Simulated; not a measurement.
**TeO₂, relaxed from a CdCl2-type start to space group Fm-3m (read at 0.02 Å)**

Level of theory: DFT, PBE, scalar-relativistic, no spin polarisation; plane waves to 420 eV with PAW datasets, 12×12×12 k-mesh, Gaussian smearing of 0.05 eV; PAW files: the program's generated set soft_2.

```
Te O
1.0
     1.90389    1.09921    3.11024
    -1.90389    1.09921    3.11024
     0.00000   -2.19842    3.11024
Te O
1 2
Direct
  0.00000 0.00000 0.00000
  0.24998 0.24998 0.24998
  0.75002 0.75002 0.75002
```

This is a trial structure; measured cells of the compound in the Crystallography Open Database are in space groups Pbca, P41212.

The cell is relaxed to zero pressure at this level.

Elastic constants come from the stress of slightly strained cells with relaxed atoms, in GPa, Voigt order xx, yy, zz, yz, xz, xy in the Cartesian frame of the vectors above. The crystal is cubic, but these axes aren't its cube axes, so the tensor shows more than three constants.

(1) Give the elastic tensor.

Answer:

(1) 
```
246 105 132 -37   0   0
105 246 132  37   0   0
132 132 219   0   0   0
-37  37   0  97   0   0
  0   0   0   0  97 -37
  0   0   0   0 -37  70
```

**Question.** Is the crystal mechanically stable, and what are its polycrystalline moduli?

**Answer.** Stable against homogeneous strain: the smallest eigenvalue of the tensor is 44 GPa. Hill averages: K = 161 GPa, G = 67 GPa, E = 177 GPa, ν = 0.32.

The equation of state, an independent route, gives B0 = 161 GPa, against 161 GPa here.

It ran for 2.6 min on 2 threads of Arm Neoverse V1 (shared host), peak memory 0.59 GiB.

For elements this heavy, spin–orbit coupling would shift levels and gaps; it isn't included here.
